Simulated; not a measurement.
## Relaxing an invented Cd2TeSe5 structure

Theory: DFT PBE, scalar-relativistic, plane waves, PAW. Cutoff 420 eV, Gaussian smearing, Γ-centred meshes. Cell and atoms relax first on a coarse mesh, the cell is then made exact in the group found at 0.06 to 0.08 Å, and last on a converged mesh; the steps can't lower the symmetry of their start. No spin polarisation.

The guess for Cd2TeSe5 was proposed by analogy with related compounds (Cmm2, No. 35). Its size is a guess.

```yaml
crystal:
  lattice:
    - [4.98500, -4.98500, 0.00000]
    - [4.98500, 4.98500, 0.00000]
    - [0.00000, 0.00000, 4.28000]
  atoms:
    - { symbol: Cd, position: [0.50000, 0.00000, 0.00000] }
    - { symbol: Cd, position: [0.00000, 0.50000, 0.00000] }
    - { symbol: Te, position: [0.00000, 0.00000, 0.80000] }
    - { symbol: Se, position: [0.50000, 0.50000, 0.20000] }
    - { symbol: Se, position: [0.68500, 0.68500, 0.55000] }
    - { symbol: Se, position: [0.31500, 0.31500, 0.55000] }
    - { symbol: Se, position: [0.19500, 0.80500, 0.42000] }
    - { symbol: Se, position: [0.80500, 0.19500, 0.42000] }
```

Energies over the elements count from the elements' standard structures at the same level, with no fitted energy shifts.

Question: What does it relax into?

Answer: The symmetry stays Cmm2 (No. 35). The volume per atom grows by 9.1 %, from 26.6 to 29.0 Å³. The shortest distance goes from 2.38 Å (Se–Se) to 2.48 Å (Se–Se). The end is written in a standard setting, so origin, axes and order of atoms can differ from the start's. Conventional cell: a = 9.696 Å, b = 10.286 Å, c = 4.654 Å. Cd is surrounded by 4 Se at 2.78 Å; Te is surrounded by 2 Se at 2.63 Å and 2 Se at 2.97 Å; Se on a site of symmetry mm2 has 2 Se at 2.48 Å and 2 Se at 3.06 Å; Se on a site of symmetry m has 1 Se at 2.48 Å, 2 Cd at 2.78 Å and 1 Te at 2.97 Å; Se on a second site of symmetry m has 1 Te at 2.63 Å, 2 Cd at 2.78 Å and 1 Se at 3.06 Å.

```
Cd Te Se
1.0
     4.84784   -5.14291    0.00000
     4.84784    5.14291    0.00000
     0.00000    0.00000    4.65387
Cd Te Se
2 1 5
Direct
  0.50000 0.00000 0.03789
  0.00000 0.50000 0.03789
  0.00000 0.00000 0.16496
  0.50000 0.50000 0.53790
  0.71961 0.28039 0.32042
  0.28039 0.71961 0.32042
  0.21534 0.21534 0.82027
  0.78466 0.78466 0.82027
```

Question: Give its energy and gap.

Answer:

| Item | Value |
| --- | --- |
| Formation energy | −0.16 eV/atom |
| Gap on the 6×6×8 mesh of the 8-atom cell | 0 eV (the bands overlap slightly) |

The last run used Gaussian smearing of 0.10 eV. No dispersion correction is applied, so the spacing and binding between layers, chains or molecules are poorly described. These runs have no spin–orbit coupling, which can matter for Te. The zero gap may come from the functional, which often closes small gaps, or the cell may be a true semimetal. The reference forms of Se and Te are held partly by dispersion forces, which this level lacks. A structure relaxed within its symmetry needn't be a true minimum. Another cell of the same search, in I4/m, lies 23 meV/atom lower, so this cell isn't the stable form at this level.

Cost: 3 of the runs behind this (PBE cell relaxation; inputs of 8 atoms) needed 2.5 to 15 min of wall time each, on one thread of Intel Xeon at 2.7 GHz. Launch command: `dft run input.yaml --threads 1 --pin off --max-ram 2560MiB --backend cpu --events-out ev --progress --plain --runs-dir out`. The hosts were shared, so the times are rough. The program was a development build.
